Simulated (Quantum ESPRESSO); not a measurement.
Runs of Quantum ESPRESSO 7.5 on TiCl2. Symmetry: C2/m, No. 12, monoclinic system. The conventional cell has a = 6.724 Å, b = 4.122 Å, c = 4.741 Å, α = 90.00°, β = 90.04°, γ = 90.00°. Ti (site symmetry 2/m) is surrounded by 6 Cl at 2.51 to 2.78 Å. Cl (site symmetry m) has 3 Ti at 2.51 to 2.78 Å as nearest neighbours. The cell comes from a database or a generator and needn't be the stable form of this composition.

| level | form of the LDA correlation | gap on the mesh (eV) | pressure (GPa) | moment (μB) | largest force (eV/Å) |
| --- | --- | --- | --- | --- | --- |
| PW91+U | - | 3.41 | 3.3 | 2.00 | 1.35 |
| PBEsol+U | - | 3.13 | 0.4 | 2.00 | 1.35 |
| RPBE+U | - | (c) | (b) | 2.00 | 1.36 |
| LDA+U | PZ81 | 2.86 | (a) | 2.00 | 1.38 |
| revPBE+U | - | (d) | 5.4 | 2.00 | 1.35 |

Alike in all rows: task single point; potentials or basis SPMS 1.0 PBE; spin collinear, ferromagnetic start; Ti d U = 5 eV; cell as given; k mesh 5 × 5 × 4; cutoff (eV) 952; smearing gaussian 0.05 eV.

Question: Fill in the values left out.

Answer: (a) -2.1; (b) 6.0; (c) 3.63; (d) 3.58.

Caveats: the potentials were made for another functional, which shifts forces and pressure; an odd mesh through Γ misses points on the zone boundary, where band edges often lie.

Runs at the PBE level aren't shown here.

Wall times with 3 atoms in the input: revPBE+U single point, 85 s; PW91+U single point, 86 s; RPBE+U single point, 90 s; PBEsol+U single point, 99 s; LDA+U single point, 1.9 min. They ran on 2 MPI ranks of Arm Neoverse V1. Launch command of the longest: `OMP_NUM_THREADS=1 mpirun -n 2 pw.x -nk 2 -in pw.in > pw.out`. Each time covers all that its run computed. The hosts were shared with other jobs.
